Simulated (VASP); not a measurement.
**AlAs (strained zincblende), r²SCAN single-point calculation: the unnamed code's output and VASP's**

```
CELL_PARAMETERS angstrom
0.00000 2.89570 2.78378
2.89570 0.00000 2.78378
2.89570 2.89570 0.00000
ATOMIC_POSITIONS crystal
Al 0.00000 0.00000 0.00000
As 0.25000 0.25000 0.25000
```

The unnamed code printed

```
SCF 1 converged in 6 iterations: F = -5406.230379 eV  dr2 = 3.79e-9
  greatest PAW one-centre occupation: 0.999 electrons in one spin orbital (limit 2), on the As atom at site 1 (counted from 0), in its partial waves of l = 2
NSCF: frozen V_eff on 6 k-points
SCF converged after 6 iterations
Free energy (F): -5406.230379 eV
Harris-Foulkes:  -5406.230379 eV  (|F-HF|=1.34e-9)
Internal energy: -5406.230379 eV  (E = F + TS)
E sigma→0 (E₀):  -5406.230379 eV
Fermi energy:    5.970987 eV
--- Per-component energies (eV) ---
  E_band       = -282.164525
  E_kinetic    = 126.223830
  E_local      = -2137.837629  (includes V_loc(G=0)·N_el)
  E_nonlocal   = -660.276584
  E_hartree    = 1141.794804
  E_xc         = -110.932903
  E_vxc        = -115.292063  (∫ρ·V_xc dr)
  E_paw        = -2321.234827  (= ΣΔE_a)
  E_vpaw       = 215.884952  (= ΣTr[D̂ρ^β])
  E_aug_tail   = -0.000007  (compensation charges beyond the density's cutoff)
  E_vtau       = 5.541248  (kinetic-family band-sum trace: ∫τ·v_τ [+ j·A + Jᵃ·Aᵃ] dr)
  E_ewald      = -1442.449546
  E_core_change = -1.517516  (= ΣΔE_core)
  E_smearing   = -0.000000  (= −TS)
  E_closure    = 0.000000  (closes the sum)
  Σ components = -5406.230379   (vs F -5406.230379, Δ=0.00e0)
--- Forces (eV/Å), atoms counted from 1 ---
  atom   1  Al     0.00000000    -0.00000000     0.00000000
  atom   2  As    -0.00000000     0.00000000    -0.00000000
  max |Σ_I F_I| component: 1.08e-16 eV/Å
--- Stress (GPa, compression-positive) ---
       -2.240900       0.000000       0.000000
       -0.000000      -2.240900       0.000000
        0.000000       0.000000       0.003028
  P = ⅓ Tr σ = -1.4929 GPa (-14.929 kbar)
--- Band table (eV; the first three rows and the last of 59) ---
  k-point 0: bands = ["-29.1200", "-29.1156", "-29.1156", "-29.1074", "-29.1023", "-6.3093", "5.7840", "5.7840", "5.9710", "8.2949", "10.4720", "10.5437", "10.5437"]
  k-point 1: bands = ["-29.1199", "-29.1155", "-29.1154", "-29.1074", "-29.1023", "-6.1548", "4.4613", "5.6063", "5.7698", "9.0132", "10.7342", "10.8178", "10.9859"]
  k-point 2: bands = ["-29.1197", "-29.1152", "-29.1151", "-29.1073", "-29.1023", "-5.7276", "2.4881", "5.2516", "5.4837", "8.8388", "11.0850", "11.2222", "12.7390"]
  k-point 58: bands = ["-29.1209", "-29.1135", "-29.1135", "-29.1063", "-29.1030", "-4.2609", "0.5844", "3.4925", "3.4925", "7.5632", "8.2783", "16.7480", "16.7480"]
```

Each program uses its own PAW datasets. VASP's cell holds 8 valence electrons and the unnamed code's 18. The unnamed code's stress includes a Pulay correction; VASP's doesn't.

Question: What does VASP give for the same cell and level of theory?

Answer: gap between bands v and c 1.58 eV; least direct gap 2.32 eV; pressure -1.5 GPa.

From OUTCAR

```
k-points           NKPTS =     59   k-points in BZ     NKDIM =     59   number of bands    NBANDS=     11

   NELECT =       8.0000    total number of electrons

   dimension x,y,z NGX =    30 NGY =   30 NGZ =   30
   dimension x,y,z NGXF=    60 NGYF=   60 NGZF=   60

  energy-cutoff  :      520.00
  volume of cell :       46.68
      direct lattice vectors                 reciprocal lattice vectors
     0.000000000  2.895703130  2.783782599    -0.172669634  0.172669634  0.179611727
     2.895703130  0.000000000  2.783782599     0.172669634 -0.172669634  0.179611727
     2.895703130  2.895703130  0.000000000     0.172669634  0.172669634 -0.179611727

 k-points in reciprocal lattice and weights: KPOINTS created by Atomic Simulation Env
   0.00000000  0.00000000  0.00000000       0.002
   0.12500000  0.00000000  0.00000000       0.016
   0.25000000  0.00000000  0.00000000       0.016
   0.37500000  0.00000000  0.00000000       0.016
   0.50000000  0.00000000  0.00000000       0.008
   0.12500000  0.12500000  0.00000000       0.004
   0.25000000  0.12500000  0.00000000       0.016
   0.37500000  0.12500000  0.00000000       0.016
   ...

 E-fermi :   3.6028

 k-point     1 :       0.0000    0.0000    0.0000
  band No.  band energies     occupation
      1      -8.7305      2.00000
      2       3.3627      2.00000
      3       3.3627      2.00000
      4       3.5500      2.00000
      5       5.8710      0.00000
      6       8.0381      0.00000
      7       8.1107      0.00000
      8       8.1107      0.00000
      9      12.5314      0.00000
     10      12.9905      0.00000
     11      13.2158      0.00000

 k-point     2 :       0.1250    0.0000    0.0000
  band No.  band energies     occupation
      1      -8.5760      2.00000
      2       2.0385      2.00000
      3       3.1850      2.00000
      4       3.3488      2.00000
      5       6.5887      0.00000
      6       8.3009      0.00000
      7       8.3844      0.00000
      8       8.5539      0.00000
      9      12.0501      0.00000
     10      12.5457      0.00000
     11      13.7184      0.00000

 k-point     3 :       0.2500    0.0000    0.0000
  band No.  band energies     occupation
      1      -8.1486      2.00000
      2       0.0642      2.00000
      3       2.8305      2.00000
      4       3.0627      2.00000
      5       6.4110      0.00000
      6       8.6512      0.00000
      7       8.7877      0.00000
      8      10.3111      0.00000
      9      12.1646      0.00000
     10      12.2794      0.00000
     11      13.5599      0.00000

 k-point     4 :       0.3750    0.0000    0.0000
  band No.  band energies     occupation
      1      -7.6002      2.00000
      2      -1.5027      2.00000
      3       2.5434      2.00000
      4       2.8337      2.00000
      5       6.0560      0.00000
      6       8.4759      0.00000
      7       8.7900      0.00000
      8      11.6878      0.00000
      9      13.3344      0.00000
     10      13.6789      0.00000
     11      13.9335      0.00000

 k-point     5 :       0.5000    0.0000    0.0000
  band No.  band energies     occupation
      1      -7.3104      2.00000
      2      -2.1421      2.00000
      3       2.4382      2.00000
      4       2.7503      2.00000
      5       5.9209      0.00000
      6       8.3486      0.00000
      7       8.7021      0.00000
      8      11.7715      0.00000
      9      15.0344      0.00000
     10      15.5697      0.00000
     11      15.8585      0.00000

 k-point     6 :       0.1250    0.1250    0.0000
  band No.  band energies     occupation
      1      -8.5145      2.00000
      2       2.1912      2.00000
      3       2.8470      2.00000
      4       2.8470      2.00000
      5       7.2104      0.00000
      6       7.4223      0.00000
      7       8.9274      0.00000
      8       8.9274      0.00000
      9      11.7240      0.00000
     10      12.8328      0.00000
     11      14.1722      0.00000

 k-point     7 :       0.2500    0.1250    0.0000
  band No.  band energies     occupation
      1      -8.1674      2.00000
      2       0.5941      2.00000
      3       2.4342      2.00000
      4       2.6189      2.00000
      5       7.0412      0.00000
      6       7.9158      0.00000
      7       9.4915      0.00000
      8       9.6334      0.00000
      9      11.7017      0.00000
     10      13.0890      0.00000
     11      14.7263      0.00000

 k-point     8 :       0.3750    0.1250    0.0000
  band No.  band energies     occupation
      1      -7.6423      2.00000
      2      -1.0271      2.00000
      3       2.1793      2.00000
      4       2.2388      2.00000
      5       6.7392      0.00000
      6       8.5387      0.00000
      7       9.3594      0.00000
      8       9.9559      0.00000
      9      13.2198      0.00000
     10      14.4040      0.00000
     11      14.6331      0.00000

 ...

  Total       -0.6680320     -0.6680320     -0.0108593      0.0000000     -0.0000000     -0.0000000
  in kB      -22.9263258    -22.9263258     -0.3726833      0.0000000     -0.0000000     -0.0000000
  external PRESSURE =     -15.4084450 kB  Pullay stress =       0.0000000 kB

 POSITION                                       TOTAL-FORCE (eV/Angst)
 -----------------------------------------------------------------------------------
      0.00000      0.00000      0.00000         0.000000      0.000000      0.000000
      1.44785      1.44785      1.39189        -0.000000     -0.000000      0.000000
 -----------------------------------------------------------------------------------
    total drift:                               -0.000003     -0.000003     -0.000001

  FREE ENERGIE OF THE ION-ELECTRON SYSTEM (eV)
  ---------------------------------------------------
  free  energy   TOTEN  =       -22.6819449393 eV

  energy  without entropy=      -22.6819449393  energy(sigma->0) =      -22.68194494
```

Timing: the r2SCAN single point behind this (2 atoms in its input) took 1.8 min of wall time on one MPI rank of Intel Xeon Platinum 8488C. Command: `mpirun -np 1 vasp_std`. The host was shared, so the time is rough.
